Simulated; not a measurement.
All numbers below come from an electronic-structure code, DFT PBE, scalar-relativistic, plane waves, PAW. Settings: cutoff 420 eV, Γ-centred meshes spaced at most about 0.3 Å⁻¹, and about 0.25 Å⁻¹ or finer for metals (2π included), Gaussian smearing. No spin polarisation.

Temperature and zero-point effects are left out.

Problem. Which of these relaxed structures of SiB2 is the lowest in energy?
1.

Space group Fddd:1 (No. 70). a = 4.513 Å, b = 5.628 Å, c = 8.599 Å, α = 90.00°, β = 90.00°, γ = 90.00°
```tsv
atom	site	symmetry	x	y	z
Si	8a	222	0.7500	0.7500	0.2500
B	16g	..2	0.7500	0.2500	0.1491
```

2.

Space group P-3m1 (No. 164). a = 2.910 Å, b = 2.910 Å, c = 3.493 Å, α = 90.00°, β = 90.00°, γ = 120.00°
| atom | site | symmetry | x | y | z |
| --- | --- | --- | --- | --- | --- |
| Si | 1a | -3m. | 0.0000 | 0.0000 | 0.0000 |
| B | 2d | 3m. | 0.3333 | 0.6667 | 0.5765 |

3.

Space group Cmmm (No. 65). a = 5.758 Å, b = 7.394 Å, c = 3.395 Å, α = 90.00°, β = 90.00°, γ = 90.00°
```json
{"atom": "Si", "site": "4e", "symmetry": "..2/m", "x": "0.2500", "y": "0.2500", "z": "0.0000"}
{"atom": "B", "site": "8q", "symmetry": "..m", "x": "0.1521", "y": "0.1189", "z": "0.5000"}
```

Solution. 2. The next of these, cell 1, lies 225 meV/atom higher. Counting B atoms around Si (those within 1.25 times the shortest such distance or 1.15 times the sum of covalent radii; a plus sign parts nearer from farther groups): cell 2 has Si 6+6; cell 1 has Si 4+4; cell 3 has Si 4. Cell 2 holds B–B nets (shortest 1.76 Å); cell 1 holds B–B bonds in all directions (shortest 1.74 Å); cell 3 holds B–B units of three or more atoms (shortest 1.75 Å). All come from invented guesses. The lowest form computed isn't among them: it has space group R3m (No. 160), 10.7 Å³/atom and lies 48 meV/atom below the best shown. Even the lowest of the cells shown lies +0.46 eV/atom against the elements.

Cells relaxed within their symmetry can be saddle points. Some types were kept out of the candidates beforehand, so the set may lack a known form.
